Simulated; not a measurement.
Computed with DFT PBE, scalar-relativistic, plane waves, PAW. The screen uses 420 eV, coarse Γ-centred meshes (up to 0.6 Å⁻¹ on the start cell), Gaussian smearing of 0.2 eV, tolerances of 0.08 eV/Å and 0.8 GPa and 16 steps at most, with the symmetry of each start kept. No spin polarisation. Energies are free energies per atom, good to about 0.1 eV/atom between metallic cells, end volumes are rough, and groups of ends are read at 0.1 Å.

Two trial cells of Be₃AgRh₄, not yet relaxed:

A.

```cif
data_structure
_symmetry_space_group_name_H-M 'Im-3m'
_symmetry_Int_Tables_number 229
_cell_length_a 5.7223
_cell_length_b 5.7223
_cell_length_c 5.7223
_cell_angle_alpha 90.000
_cell_angle_beta 90.000
_cell_angle_gamma 90.000
_cell_volume 187.37
loop_
_atom_site_label
_atom_site_type_symbol
_atom_site_symmetry_multiplicity
_atom_site_Wyckoff_symbol
_atom_site_fract_x
_atom_site_fract_y
_atom_site_fract_z
_atom_site_occupancy
Be1 Be 6 b 0.50000 0.00000 0.00000 1
Ag1 Ag 2 a 0.00000 0.00000 0.00000 1
Rh1 Rh 8 c 0.25000 0.25000 0.25000 1
```

B.

```cif
data_structure
_symmetry_space_group_name_H-M 'I-43m'
_symmetry_Int_Tables_number 217
_cell_length_a 5.9349
_cell_length_b 5.9349
_cell_length_c 5.9349
_cell_angle_alpha 90.000
_cell_angle_beta 90.000
_cell_angle_gamma 90.000
_cell_volume 209.05
loop_
_atom_site_label
_atom_site_type_symbol
_atom_site_symmetry_multiplicity
_atom_site_Wyckoff_symbol
_atom_site_fract_x
_atom_site_fract_y
_atom_site_fract_z
_atom_site_occupancy
Be1 Be 6 b 0.50000 0.00000 0.00000 1
Ag1 Ag 2 a 0.00000 0.00000 0.00000 1
Rh1 Rh 8 c 0.18000 0.18000 0.18000 1
```

Problem. Does the order of the two change on relaxation?

Solution. As given, A is lower by 3.37 eV/atom. Relaxed, both fall into the same structure. A goes from Im-3m at 11.7 Å³/atom to Im-3m at 12.4 Å³/atom and gains 0.03 eV/atom. B goes from I-43m at 13.1 Å³/atom to Im-3m at 12.4 Å³/atom and gains 3.39 eV/atom. The closest pair in A goes from Ag–Rh and Be–Rh at 2.48 Å to Ag–Rh and Be–Rh at 2.53 Å. The closest pair in B goes from Ag–Rh at 1.85 Å to Ag–Rh and Be–Rh at 2.53 Å. At the end, in A: around Be lie 8 Rh at 2.53 Å, 2 Ag at 2.92 Å and 4 Be at 2.92 Å; around Ag lie 8 Rh at 2.53 Å and 6 Be at 2.92 Å; around Rh lie 2 Ag at 2.53 Å, 6 Be at 2.53 Å and 6 Rh at 2.92 Å.

Cost: of two of the runs behind this (PBE cell relaxation; inputs of 8 atoms), the shorter took 12 s of wall time and the longer 32 s, on one thread of Intel Xeon Platinum 8488C (Sapphire Rapids). Launch command: `dft run input.yaml --threads 1 --pin off --max-ram 2560MiB --backend cpu --events-out ev --progress --plain --runs-dir out`. The hosts were shared with other jobs. The program was a development build.
